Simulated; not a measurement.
Theory: DFT PBE, scalar-relativistic, plane waves, PAW. Settings: cutoff 420 eV, Γ-centred meshes spaced at most about 0.3 Å⁻¹, and about 0.25 Å⁻¹ or finer for metals (2π included), Gaussian smearing. No spin polarisation.

Temperature and zero-point effects are left out.

Two forms of Li₃IrSe₃ were relaxed alike.

A.

```yaml
crystal:
  lattice:
    - [4.18516, 0.00000, 0.00000]
    - [-2.09258, 3.62445, 0.00000]
    - [0.00000, 0.00000, 8.57777]
  atoms:
    - { symbol: Li, position: [0.33333, 0.66667, 0.96785] }
    - { symbol: Li, position: [0.33333, 0.66667, 0.35670] }
    - { symbol: Li, position: [0.33333, 0.66667, 0.65287] }
    - { symbol: Ir, position: [0.00000, 0.00000, 0.14293] }
    - { symbol: Se, position: [0.00000, 0.00000, 0.47142] }
    - { symbol: Se, position: [0.66667, 0.33333, 0.19481] }
    - { symbol: Se, position: [0.00000, 0.00000, 0.85346] }
```

B.

```yaml
crystal:
  lattice:
    - [2.76361, 0.00000, 0.00000]
    - [0.00000, 4.19252, 0.00000]
    - [0.00000, 0.00000, 12.11756]
  atoms:
    - { symbol: Li, position: [0.00000, 0.00000, 0.00000] }
    - { symbol: Li, position: [0.50000, 0.50000, 0.38529] }
    - { symbol: Li, position: [0.50000, 0.50000, 0.61471] }
    - { symbol: Ir, position: [0.00000, 0.00000, 0.50000] }
    - { symbol: Se, position: [0.50000, 0.50000, 0.00000] }
    - { symbol: Se, position: [0.00000, 0.00000, 0.30017] }
    - { symbol: Se, position: [0.00000, 0.00000, 0.69983] }
```

Question: Which is lower in energy, and by how much?

Answer: A is lower, by 79 meV/atom. A has space group P3m1 (No. 156), 18.6 Å³/atom and no gap on its mesh; B has space group Pmmm (No. 47), 20.1 Å³/atom and no gap. Counting Se atoms around Ir and Li (those within 1.25 times the shortest such distance or 1.15 times the sum of covalent radii; a plus sign parts nearer from farther groups; a slash parts the counts of unlike sites), A has Li 3+3/6, Ir 4+1 and B has Li 4, Ir 2. Both come from invented guesses.

No dispersion correction is applied, so the spacing and binding between layers, chains or molecules are poorly described (Pmmm), and this can change margins and order among such cells. Spin–orbit coupling, which can matter for Ir, is left out. Cells relaxed within their symmetry can be saddle points.
